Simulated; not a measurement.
## Relaxing Zr2Ga3

Method: DFT PBE, scalar-relativistic, plane waves, PAW. Cutoff 420 eV, Γ-centred k mesh, Gaussian smearing, no spin polarisation in the final step.

The start puts Zr2Ga3 on the A-type sesquioxide structure type (P-3m1, No. 164), with Zr in place of La, Ga in place of O, at a guessed volume.

```
CELL_PARAMETERS angstrom
4.03250 0.00000 0.00000
-2.01625 3.49224 0.00000
0.00000 0.00000 6.27391
ATOMIC_POSITIONS crystal
Zr 0.33333 0.66667 0.24500
Zr 0.66667 0.33333 0.75500
Ga 0.00000 0.00000 0.00000
Ga 0.33333 0.66667 0.64500
Ga 0.66667 0.33333 0.35500
```

Steps on the 6×6×4 mesh (5 atoms). 11 of 11 steps are shown, and the free energy counts from the last. Trial steps that were taken back and renewals of the plane-wave basis can be among the rows.

| step | ΔF (meV/atom) | V (Å³/atom) | P (GPa) | largest force component (eV/Å) |
| --- | --- | --- | --- | --- |
| 1 | 678.5 | 17.67 | 28.00 | 3.676 |
| 2 | 272.0 | 19.63 | 9.36 | 1.653 |
| 3 | 93.2 | 20.03 | 4.41 | 0.892 |
| 4 | 20.7 | 20.19 | 3.63 | 0.384 |
| 5 | 9.8 | 20.76 | 0.81 | 0.121 |
| 6 | 8.7 | 20.89 | 0.30 | 0.094 |
| 7 | 7.4 | 21.00 | -0.09 | 0.121 |
| 8 | 6.1 | 21.03 | 0.04 | 0.005 |
| 9 | 0.4 | 21.03 | 0.53 | 0.006 |
| 10 | 0.0 | 21.16 | 0.06 | 0.004 |
| 11 | 0.0 | 21.16 | 0.06 | 0.004 |

A final relaxation ran on a 12×12×8 mesh. The relaxed crystal, P-3m1 (No. 164):

```
Zr Ga
1.0
     4.60736    0.00000    0.00000
    -2.30368    3.99009    0.00000
     0.00000    0.00000    5.75544
Zr Ga
2 3
Direct
  0.33333 0.66667 0.16356
  0.66667 0.33333 0.83644
  0.00000 0.00000 0.00000
  0.33333 0.66667 0.64345
  0.66667 0.33333 0.35655
```

- Volume per atom: 21.16 Å³
- Density: 6.15 g/cm³
- Energy over the elements: -0.21 eV/atom
- Gap on the 12×12×8 mesh: 0 eV (a metal)

The zero of energy is the elements' standard structures at the same level; no fitted shifts are applied.

The final run used a 12×12×8 mesh on its 5-atom cell and 0.10 eV smearing. The k mesh leaves about 4 meV/atom of noise in metals.

Symmetry constrained the relaxation, so the result can be a saddle point.

Cost: 3 runs of about 2.5 core-minutes in all, on Intel Xeon 6975P-C (Granite Rapids) (shared hosts).